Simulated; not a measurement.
Structure search: one B5C candidate

All numbers below come from DFT PBE, scalar-relativistic, plane waves, PAW. Cutoff 420 eV, Gaussian smearing, Γ-centred meshes. Cell and atoms relax first on a coarse mesh and then on a finer one. In between, the cell is made exact in the group found at 0.06 Å. In metals the finer mesh still leaves noise of several meV/atom or more. The steps can't lower the symmetry of their start. No spin polarisation in the relaxation; trial moments died out in a coarse test.

The cell of B5C is invented: random cell by space group and Wyckoff sites (P-6m2, No. 187). Lengths were set from tabulated atomic sizes, so they are only a guess.

Space group P-6m2 (No. 187). a = 3.178 Å, b = 3.178 Å, c = 6.323 Å, α = 90.00°, β = 90.00°, γ = 120.00°
| atom | site | symmetry | x | y | z |
| --- | --- | --- | --- | --- | --- |
| B | 3k | mm2 | 0.4779 | 0.5221 | 0.5000 |
| B | 2h | 3m. | 0.3333 | 0.6667 | 0.6706 |
| C | 1b | -6m2 | 0.0000 | 0.0000 | 0.5000 |

Energies over the elements count from the elements' standard structures at the same level, with no fitted energy shifts.

Problem. Describe the relaxed structure.

Solution. The symmetry stays P-6m2 (No. 187). The volume per atom shrinks by 4.3 %, from 9.2 to 8.8 Å³. The shortest distance goes from 1.34 Å (B–B) to 1.58 Å (B–B). The ratio c/a of the conventional cell changes by a factor of 0.58. The energy falls by about 3.4 eV/atom (the start's value is from the coarse mesh). The end is written in a standard setting, so origin, axes and order of atoms can differ from the start's. Conventional cell: a = 3.755 Å, c = 4.334 Å. B on a site of symmetry mm2 has 4 B at 1.78–1.79 Å, 2 C at 1.88 Å and 2 B at 1.96 Å; B on a site of symmetry 3m has 1 B at 1.58 Å and 3 B at 1.78 Å; C has 6 B at 1.88 Å.

```
B C
1.0
     3.75506    0.00000    0.00000
    -1.87753    3.25198    0.00000
     0.00000    0.00000    4.33389
B C
5 1
Direct
  0.84076 0.15924 0.50000
  0.84076 0.68152 0.50000
  0.31848 0.15924 0.50000
  0.66667 0.33333 0.81729
  0.66667 0.33333 0.18271
  0.33333 0.66667 0.50000
```

Problem. Give its energy and gap.

Solution. The formation energy is +1.32 eV/atom and the gap on the 12×12×10 mesh of the 6-atom cell is 0 eV (a metal).

It can't be a ground state, since the elements alone are lower.

The last run used Gaussian smearing of 0.10 eV. The reference form of C is held partly by dispersion forces, which this level lacks. Symmetry constrained the relaxation, so the result can be a saddle point. In all, the 3 runs took 3 min on 1 thread of Intel(R) Xeon(R) Processor @ 2.50GHz (Skylake/Cascade Lake), with other jobs on the host. Another cell of B5C relaxed alike, in Immm, lies 0.82 eV/atom lower, so this cell isn't the stable form at this level.
